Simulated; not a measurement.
Computed with an electronic-structure code, DFT PBE, scalar-relativistic, plane waves, PAW. All cells share a 420 eV cutoff and Γ-centred k meshes spaced at most about 0.3 Å⁻¹ (about 0.25 or finer for metals, 2π included). No spin polarisation.

Each guess is relaxed in cell and atoms at zero pressure, on a coarse mesh first where it starts far from rest and then on a converged one. The steps can't lower the symmetry of the start, but it can rise. Energies are static (0 K, no zero-point motion).

Two unrelaxed guesses for Sn2As2Se:

A.

```
Sn As Se
1.0
     2.41162   -4.91866    0.00000
     2.41162    4.91866    0.00000
     0.00000    0.00000    6.06349
Sn As Se
2 2 1
Cartesian
  3.6084 0.0000 0.0000
  1.2148 0.0000 0.0000
  1.2058 2.4593 0.0000
  1.2058 -2.4593 0.0000
  2.4116 0.0000 3.0317
```

B.

```
Sn As Se
1.0
    -2.42273    2.42273    5.76201
     2.42273   -2.42273    5.76201
     2.42273    2.42273   -5.76201
Sn As Se
2 2 1
Direct
  0.75000 0.25000 0.50000
  0.25000 0.75000 0.50000
  0.61355 0.61355 0.00000
  0.38645 0.38645 0.00000
  0.00000 0.00000 0.00000
```

**Question.** Which guess leads to the lower structure, and by how much?

**Answer.** B ends lower, by 0.34 eV/atom. A: Cmmm at 28.8 Å³/atom → Cmmm at 32.1 Å³/atom; B: I4/mmm at 27.1 Å³/atom → I4/mmm at 25.1 Å³/atom. Counting As or Se atoms around Sn (for each partner element, those within 1.25 times its shortest distance or 1.15 times the sum of covalent radii, where it is the nearest in units of that sum or under 1.3), the end of A and the end of B both have Sn 4. The end of B holds As–As pairs (shortest 2.47 Å); in the end of A the shortest As–As distance is 2.84 Å, near bonding range too. End of A. Conventional cell: a = 5.684 Å, b = 11.280 Å, c = 5.007 Å. Sn has 2 As at 2.82 Å, 2 Sn at 2.82–2.86 Å and 2 Se at 2.88 Å; around As lie 2 Sn at 2.82 Å and 2 As at 2.84 Å; around Se lie 4 Sn at 2.88 Å. End of B. Conventional cell: a = 5.311 Å, c = 8.885 Å. Sn has 4 As at 2.83 Å and 4 Se at 3.46 Å; As has 1 As at 2.47 Å, 4 Sn at 2.83 Å and 1 Se at 3.21 Å; Se is surrounded by 2 As at 3.21 Å and 8 Sn at 3.46 Å.

Ends held by symmetry can be saddle points.
